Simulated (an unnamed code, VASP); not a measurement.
# One calculation of BeSe, two programs

File INCAR:

```
SYSTEM = BeSe
ALGO = Normal
EDIFF = 1E-7
ENCUT = 520
GGA = PE
ISIF = 2
ISMEAR = -1
LASPH = .TRUE.
LCHARG = .TRUE.
LELF = .TRUE.
LREAL = .FALSE.
LVHAR = .TRUE.
LWAVE = .FALSE.
NBANDS = 11
NELM = 60
PREC = Accurate
SIGMA = 0.02
```

KPOINTS

```
k-points
0
G
  8 8 8
  0 0 0
```

The input POSCAR:

```
BeSe
1.0
    0.0000000000      2.6853092055      2.6853092055
    2.6853092055      0.0000000000      2.6853092055
    2.6853092055      2.6853092055      0.0000000000
Be Se
1 1
Direct
    0.0000000000      0.0000000000      0.0000000000
    0.2500000000      0.2500000000      0.2500000000
```

Input for the unnamed code:

```yaml
crystal:
  lattice:
    - [0.0, 2.6853092055, 2.6853092055]
    - [2.6853092055, 0.0, 2.6853092055]
    - [2.6853092055, 2.6853092055, 0.0]
  atoms:
    - { symbol: Be, position: [0.0, 0.0, 0.0] }
    - { symbol: Se, position: [0.25, 0.25, 0.25] }
kpoints:
  mp_grid: { grid: [8, 8, 8] }
  band_path:
    path:
      - [0.0, 0.0, 0.0]
      - [-0.5, -0.5, 0.0]
      - [-0.375, -0.375, 0.25]
      - [-0.375, 0.0, 0.375]
      - [0.0, 0.0, 0.5]
      - [-0.5, -0.25, 0.25]
    npoints: 1
hamiltonian:
  xc: pbe
scf:
  occupations: { method: fermi_dirac, width: 0.02 }
  n_extra_bands: 4
output:
  forces: true
  stress: true
  eigenvalues: true
```

Change from the starting cell: hydrostatic strain +4.0%.

Alike in both runs: task single point; functional PBE; k mesh 8 × 8 × 8; occupations fermi-dirac, width 0.02 eV; no spin polarisation.

|  | VASP | unnamed code |
| --- | --- | --- |
| version | VASP 6.6.1 | unnamed code |
| potentials or method | VASP PAW PBE potentials, release 64 (Be, Se) | plane waves, PAW |
| plane-wave cutoff (eV) | 520 | 420 |
| valence electrons in the cell | 8 | 18 |

The unnamed code gave:

| Item | Value |
| --- | --- |
| gap on the k mesh at the Fermi level (eV) | 2.88 |
| pressure (GPa) | -6.7 |

Which values does VASP return?

gap on the k mesh at the Fermi level (eV): 2.87; pressure (GPa): -6.5.

The two sets of potentials don't hold the same shells in valence.

A k mesh can miss the band edges.

Run times:

|  | unnamed code | VASP |
| --- | --- | --- |
| wall time | 0.86 s | not given |
| run on | 4 threads | 1 core |
| processor | not recorded | Intel Xeon Platinum 8175M (Skylake/Cascade Lake) |
| launch command | `dft run input.yaml --threads 4 --pin off --max-ram 3686MiB --backend cpu --events-out ev --progress --plain --runs-dir out` | `mpirun -np 1 vasp_std > vasp.out` |

Each run was timed once on a shared host, so it is rough. A time includes anything else that the run computed. The unnamed code was a development build.
